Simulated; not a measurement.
## Zr started on a Sn site in rocksalt SnTe, 64 atoms, charge +2

All numbers come from an electronic-structure code (PAW, plane waves, no spin–orbit coupling) at the single k point (¼, ¼, ¼) without its symmetry partners. The atoms were relaxed with PBEsol in a fixed cell; other functionals are single points on those atoms unless said otherwise. The valence top and gap of the host come from the perfect supercell at Γ, which can miss a band edge that doesn't fold there, PBEsol gap 0.17 eV, r²SCAN gap 0.02 eV. The charge correction uses an assumed dielectric constant of 400.

Cell: a = 12.569 Å, b = 12.569 Å, c = 12.569 Å, α = 90.00°, β = 90.00°, γ = 90.00°.

Nearest atoms after relaxation, from the placed atom (for vacancies from the middle of the vacant sites): Te at 2.93 Å, Te at 2.94 Å, Te at 2.94 Å, Te at 2.94 Å, Te at 2.94 Å, Te at 2.94 Å.

Chemical potentials μ are those of reference phases of the elements at zero temperature by the same functional (the usual solids, diamond for C, grey Sn, and the molecules H2, N2, O2, F2, Cl2, Br2 and S8).

| functional | E(defect) − E(host) − Σ nμ + q·E_VBM (eV) | monopole (eV) | alignment (eV) | formation energy at E_F = VBM (eV) | moment (μB) | wall time, shared host |
| --- | --- | --- | --- | --- | --- | --- |
| PBEsol | -1.07 | 0.02 | 0.06 | -0.99 | 0 (no spin) | 5.3 s on NVIDIA GB200 (relaxation) |
| r²SCAN | -1.01 | 0.02 | 0.07 | -0.92 | 0 (no spin) | 6.5 s on NVIDIA GB200 |

(1) How does the monopole term follow by hand for this cubic cell?

All elements are taken at their own reference at once; growth conditions shift these energies, within the limits that competing phases set.

The runs had no spin; a d shell or close levels can favour a state with a moment.

One k point and a cell of this size can leave errors of several tenths of an eV in such numbers.

Results:

(1) q²·α·e²/(4πε₀)/(2εL) with the Madelung constant α = 2.837 and e²/4πε₀ = 14.40 eV·Å: 4 × 2.837 × 14.40 / (2 × 400 × 12.569) = 0.02 eV.
